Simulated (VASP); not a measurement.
Write the native input for VASP 6.6.1 that does the following.

| Item | Value |
| --- | --- |
| Task | single point |
| Functional | PBE |
| Potentials or basis | VASP PAW PBE potentials, release 64 (Be, N, F) |
| Cutoff | 520 eV |
| k mesh | 6 × 6 × 6 |
| Occupations | gaussian, width 0.01 eV |
| Spin | no spin polarisation |
| Dipole correction | no |
| Further INCAR settings | ALGO = Normal; EDIFF = 1e-07; NBANDS = 25 |

The structure of Be3NF3 lies in POSCAR:

```
Be3NF3
1.0
    3.6787597217      0.0000000000      0.0000000000
    0.0000000000      3.6787597217      0.0000000000
    0.0000000000      0.0000000000      3.6787597217
Be N F
3 1 3
Direct
    0.0000000000      0.5000000000      0.5000000000
    0.5000000000      0.0000000000      0.5000000000
    0.5000000000      0.5000000000      0.0000000000
    0.5000000000      0.5000000000      0.5000000000
    0.5000000000      0.0000000000      0.0000000000
    0.0000000000      0.5000000000      0.0000000000
    0.0000000000      0.0000000000      0.5000000000
```

The cell comes from a database or a generator and needn't be the stable form of this composition.

The input as run:

INCAR

```
PREC = Accurate ; ENCUT = 520
EDIFF = 1E-7 ; ISMEAR = 0
SIGMA = 0.01 ; LREAL = F
LASPH = T ; NELM = 100
ALGO = Normal ; ISIF = 2
LWAVE = F ; LCHARG = F
GGA = PE ; NBANDS = 25
```

KPOINTS

```
Automatic mesh
0
Gamma
  6 6 6
```

Potentials or basis: VASP PAW PBE potentials, release 64 (Be, N, F).

Command:

```bash
$ cat potpaw_PBE.64/Be/POTCAR potpaw_PBE.64/N/POTCAR potpaw_PBE.64/F/POTCAR > POTCAR
$ mpirun -np 1 vasp_std > vasp.out
```

Results of the run:

```
Pressure               : -0.1 GPa
Band gap on the k mesh : 6.53 eV, direct
```

It took 26 s on 1 thread of Intel(R) Xeon(R) Platinum 8488C (Sapphire Rapids), with other jobs on the host, peak memory 0.16 GiB.
